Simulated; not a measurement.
# NiF2 (element-swapped structure): how the settings move a single-point run

How sensitive is a single-point run of NiF2 (element-swapped structure) to its settings? A reference run comes first, then four runs with altered input.

Method: reference: DFT PBEsol, plane waves, PAW, scalar-relativistic, collinear spin.

**1. Starting point**

Symmetry: P4_2/mnm, No. 136, tetragonal system. Conventional cell: a = 4.721 Å, b = 4.721 Å, c = 3.103 Å, α = 90.00°, β = 90.00°, γ = 90.00°. Around Ni (site symmetry mmm) lie 6 F at 2.03 Å. F (site symmetry m2m) is surrounded by 3 Ni at 2.03 Å.

Structure file:

```
Ni F
1.0
     4.72051    0.00000    0.00000
     0.00000    4.72051    0.00000
     0.00000    0.00000    3.10304
Ni F
2 4
Cartesian
  0.0000 0.0000 0.0000
  2.3603 2.3603 1.5515
  1.4350 1.4350 0.0000
  3.2855 3.2855 0.0000
  3.7953 0.9252 1.5515
  0.9252 3.7953 1.5515
```

**2. Baseline**

Input file input.yaml:

```yaml
crystal:
  lattice:
    - [4.72051069, 0.0, 0.0]
    - [0.0, 4.72051069, 0.0]
    - [0.0, 0.0, 3.10303562]
  atoms:
    - { symbol: Ni, position: [0.0, 0.0, 0.0], spin: 1.6 }
    - { symbol: Ni, position: [0.5, 0.5, 0.5], spin: -1.6 }
    - { symbol: F, position: [0.304, 0.304, 0.0] }
    - { symbol: F, position: [0.696, 0.696, 0.0] }
    - { symbol: F, position: [0.804, 0.196, 0.5] }
    - { symbol: F, position: [0.196, 0.804, 0.5] }
kpoints:
  mp_grid: { grid: [4, 4, 6], shift: [0, 0, 0] }
magnetization:
  spin_polarized: true
scf:
  occupations: { method: gaussian, width: 0.0179 }
hamiltonian:
  pseudopotentials: { kind: paw }
  xc: pbesol
basis:
  ecutwfc: 420
output:
  forces: true
  stress: true
  eigenvalues: true
```

On the command line:

```console
> dft run input.yaml --threads 1 --pin off --max-ram 2560MiB --backend cpu --events-out ev --progress --plain --runs-dir out
```

**3. Changed: hubbard.sites [{species: Ni, l: d, u_eff: 3.0}], hubbard.double_counting fll, ecutwfc 350 eV, xc_grid 4**

input.yaml: that of step 2 with these lines changed.

```diff
@@ -21,4 +21,6 @@
   xc: pbesol
+  hubbard: { sites: [{ species: Ni, l: d, u_eff: 3.0 }], double_counting: fll }
 basis:
-  ecutwfc: 420
+  ecutwfc: "350 eV"
+  xc_grid: 4
 output:
```

**4. Variant: hubbard.sites [{species: Ni, l: d, u_eff: 5.0}], hubbard.double_counting fll**

input.yaml: that of step 2 with these lines changed.

```diff
@@ -21,2 +21,3 @@
   xc: pbesol
+  hubbard: { sites: [{ species: Ni, l: d, u_eff: 5.0 }], double_counting: fll }
 basis:
```

**5. Variant: xc lda**

input.yaml: that of step 2 with these lines changed.

```diff
@@ -20,3 +20,3 @@
   pseudopotentials: { kind: paw }
-  xc: pbesol
+  xc: lda
 basis:
@@ -27 +27,5 @@
   eigenvalues: true
+  write_density: true
+  write_potential: true
+  elf: true
+  volumetric_format: npy
```

**6. A further run, with the input changed**

input.yaml: that of step 2 with these lines changed.

```diff
@@ -18,2 +18,3 @@
   occupations: { method: gaussian, width: 0.0179 }
+  max_iter: 1
 hamiltonian:
```

(Steps that only read results are left out.)

Q: Predict the outcome of this session. Wanted: for each run, ending; energy change; pressure; gap; abs. moment; force.

The runs gave:

| run | ending | energy change | pressure (GPa) | gap (eV) | abs. moment (μB) | force (eV/Å) | cycles | time |
| --- | --- | --- | --- | --- | --- | --- | --- | --- |
| reference | converged | 0 | -6.5 | 1.05 | 3.63 | 0.04 | 13 | 9.1 s |
| 1: hubbard.sites [{species: Ni, l: d, u_eff: 3.0}], hubbard.double_counting fll, ecutwfc 350 eV, xc_grid 4 | converged | +227.0 meV/atom (U changed: no physical gain or loss) | -4.7 | 3.11 | 3.81 | 0.04 | 14 | 8.5 s |
| 2: hubbard.sites [{species: Ni, l: d, u_eff: 5.0}], hubbard.double_counting fll | converged | +219.8 meV/atom (U changed: no physical gain or loss) | -3.8 | 4.24 | 3.84 | 0.02 | 14 | 15 s |
| 3: xc lda | converged | not comparable | -13.0 | 0.67 | 3.52 | 0.09 | 13 | 9.9 s |
| 4: max_iter 1 | not converged | - | - | - | - | - | - | 2.5 s |

Times don't compare one to one where runs were asked for different outputs or read a saved state (see the inputs); cycles may leave out searches for a lower state.

Residual by cycle in the longest SCF loop of each run; runs are numbered as in the table. The quantity is the density residual dr2, in eV.

| cycle | reference | run 1 | run 2 | run 3 | run 4 |
| --- | --- | --- | --- | --- | --- |
| 1 | 132 | 195 | 195 | 133 | 132 |
| 2 | 1.94 | 3.31 | 5.5 | 1.93 | - |
| 3 | 1.58 | 1.02 | 1.65 | 1.63 | - |
| 5 | 0.0724 | 0.0869 | 0.299 | 0.0608 | - |
| 6 | 0.00714 | 0.0704 | 0.0972 | 0.00579 | - |
| 7 | 0.00175 | 0.00598 | 0.0392 | 0.00147 | - |
| 8 | 3.2e-5 | 2.5e-4 | 0.0495 | 9.2e-5 | - |
| 9 | 2.0e-5 | 5.6e-5 | 0.00206 | 1.2e-4 | - |
| 10 | 1.5e-5 | 1.3e-5 | 5.3e-4 | 2.1e-6 | - |
| 12 | 1.1e-7 | 6.8e-7 | 5.0e-6 | 1.2e-7 | - |
| 13 | 2.7e-8 | 1.1e-7 | 1.5e-6 | 7.4e-9 | - |
| 14 | - | 5.1e-9 | 7.0e-8 | - | - |

Run 1 ran under the cutoff that the potentials recommend, as the log warns, so basis error is mixed into its values. A changed U is a change of model: its shifts are not errors of convergence. 1 of the 4 altered inputs did not end normally.

Caveats on the reference run: its magnetic state comes from one start and may not be the lowest; the structure is made up and not relaxed.

Cost: 5 timed runs behind this (inputs of 6 atoms; 1 unconverged or failed) lasted 2.5 to 15 s of wall time each (median 9.1 s), on one thread of Intel Xeon Platinum 8488C (Sapphire Rapids). The hosts were shared with other jobs. The program was a development build.
